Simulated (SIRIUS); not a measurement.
CuO:

```xyz
2
Lattice="2.8363 0.0000 0.0000 -1.4182 2.4563 0.0000 0.0000 0.0000 2.7681" Properties=species:S:1:pos:R:3 pbc="T T T"
Cu    0.0000    0.0000    0.0000
O     1.4182    0.8188    1.3841
```

Measurements of this composition are mostly on another form, of space group No. 15.

Base run:

| Property | Result |
| --- | --- |
| Program | SIRIUS 7.10.0 |
| Functional | PBEsol |
| Potentials or basis | PseudoDojo 0.4.1 PBE standard (scalar relativistic) |
| Cutoff | 1254 eV |
| Density cutoff | 5016 eV |
| k mesh | 9 × 9 × 8 |
| Occupations | fermi-dirac, width 0.05 eV |
| Spin | no spin polarisation |

Its results: band gap on the k mesh none (metal or under the smearing width); pressure -9.8 GPa.

Task: After a change of settings the same cell gave: band gap on the k mesh none (metal or under the smearing width); pressure 0.4 GPa. Which change was it?
A. functional from PBEsol to revPBE; libxc names from ["XC_GGA_X_PBE_SOL", "XC_GGA_C_PBE_SOL"] to ["XC_GGA_X_PBE_R", "XC_GGA_C_PBE"]
B. functional from PBEsol to LDA; libxc names from ["XC_GGA_X_PBE_SOL", "XC_GGA_C_PBE_SOL"] to ["XC_LDA_X", "XC_LDA_C_PW"]
C. functional from PBEsol to PW91; libxc names from ["XC_GGA_X_PBE_SOL", "XC_GGA_C_PBE_SOL"] to ["XC_GGA_X_PW91", "XC_GGA_C_PW91"]
D. functional from PBEsol to B86bPBE; libxc names from ["XC_GGA_X_PBE_SOL", "XC_GGA_C_PBE_SOL"] to ["XC_GGA_X_B86_MGC", "XC_GGA_C_PBE"]

Result: D.

Caveats: the potentials were made for another functional, which shifts forces and pressure; an odd number of electrons without spin polarisation forces a metal; a magnetic or distorted state may lie lower; the run has no spin polarisation; semilocal functionals often make such compounds metallic where correlation or magnetic order opens a gap, which also shifts bond lengths.

Runs at the PBE level aren't shown here.

Run times: 10 timed runs behind this (inputs of 2 atoms) needed 51 to 52 s of wall time each (median 51 s), on one thread of Arm Neoverse V1. For example: B86bPBE single point, 51 s; PW91 single point, 51 s; PBEsol single point, 51 s; revPBE single point, 52 s; LDA single point, 52 s. Each time covers all that its run computed. The hosts were shared with other jobs, which can slow a run.
